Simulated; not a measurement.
**Li3Bi: the cell at several levels of theory**

One table from this session's results is given with a row withheld; the runs are named, their logs left out.

Code: an electronic-structure code. PAW datasets, plane waves, zero pressure. The structure was generated, not taken from experiment, and needn't be the ground state; spin polarisation is off.

## Starting point

The symmetry is Fm-3m (No. 225, cubic); a = 6.466 Å in the conventional setting, 16.89 Å³ an atom. Around Li lie 4 Li at 2.80 Å and 4 Bi at 2.80 Å; around Li lie 8 Li at 2.80 Å; around Bi lie 8 Li at 2.80 Å.

The structure in full:

```xyz
4
Lattice="0.0000 3.2328 3.2328 3.2328 0.0000 3.2328 3.2328 3.2328 0.0000" Properties=species:S:1:pos:R:3 pbc="T T T"
Li    1.6164    1.6164    1.6164
Li    4.8493    4.8493    4.8493
Li    3.2328    3.2328    3.2328
Bi    0.0000    0.0000    0.0000
```

Set-up of the first run:

Input file input.yaml:

```yaml
crystal:
  lattice:
    - [0.0, 3.2328381913, 3.2328381913]
    - [3.2328381913, 0.0, 3.2328381913]
    - [3.2328381913, 3.2328381913, 0.0]
  atoms:
    - { symbol: Li, position: [0.25, 0.25, 0.25] }
    - { symbol: Li, position: [0.75, 0.75, 0.75] }
    - { symbol: Li, position: [0.5, 0.5, 0.5] }
    - { symbol: Bi, position: [0.0, 0.0, 0.0] }
kpoints:
  mp_grid: { grid: [6, 6, 6] }
hamiltonian:
  xc: pbe
scf:
  occupations: { method: fermi_dirac, width: 0.02 }
relax:
  f_tol: 0.005
  cell: {}
output:
  write_density: true
  write_potential: true
  elf: true
  volumetric_format: npy
```

Launch:

```sh
$ dft run input.yaml --threads 2 --pin off --max-ram 2211MiB --backend cpu --events-out ev --progress --plain --runs-dir out
```

Among the steps run: Relaxing with PBE; Relaxation with r2SCAN; Relaxing with PBEsol; LDA: cell and atoms; HSE06: cell and atoms.

One of the session's tables, all rows but one given; the rest of the session is left out.

| level | a (Å) | volume (Å³/atom) |
| --- | --- | --- |
| PBE | 6.723 | 18.995 |
| r2SCAN | 6.701 | 18.809 |
| PBEsol | 6.652 | 18.397 |
| LDA | ? | ? |
| HSE06 | 6.671 | 18.556 |

Q: Estimate the row for LDA from the others.

As computed: a (Å): 6.537; volume (Å³/atom): 17.460. In the column «a (Å)» it is the lowest.

From the start to the first minimum the volume moved by +12.4 %. The volume runs from LDA (least) to PBE (most), a spread of 8.8 %, or 2.8 % in length if all axes shared it alike. The meshes differ: PBE 6×6×6, r2SCAN 6×6×6, PBEsol 6×6×6, LDA 6×6×6, HSE06 4×4×4.

Wall time of the runs with 4 atoms in the input: PBE relaxation, 2.7 s; PBEsol relaxation, 3.2 s; LDA relaxation, 3.3 s; r2SCAN relaxation, 5.2 s; HSE06 relaxation, 39 s. They ran on 2 threads of Arm Neoverse V2. This isn't a like-for-like benchmark. The hosts were shared with other jobs. The program was a development build.
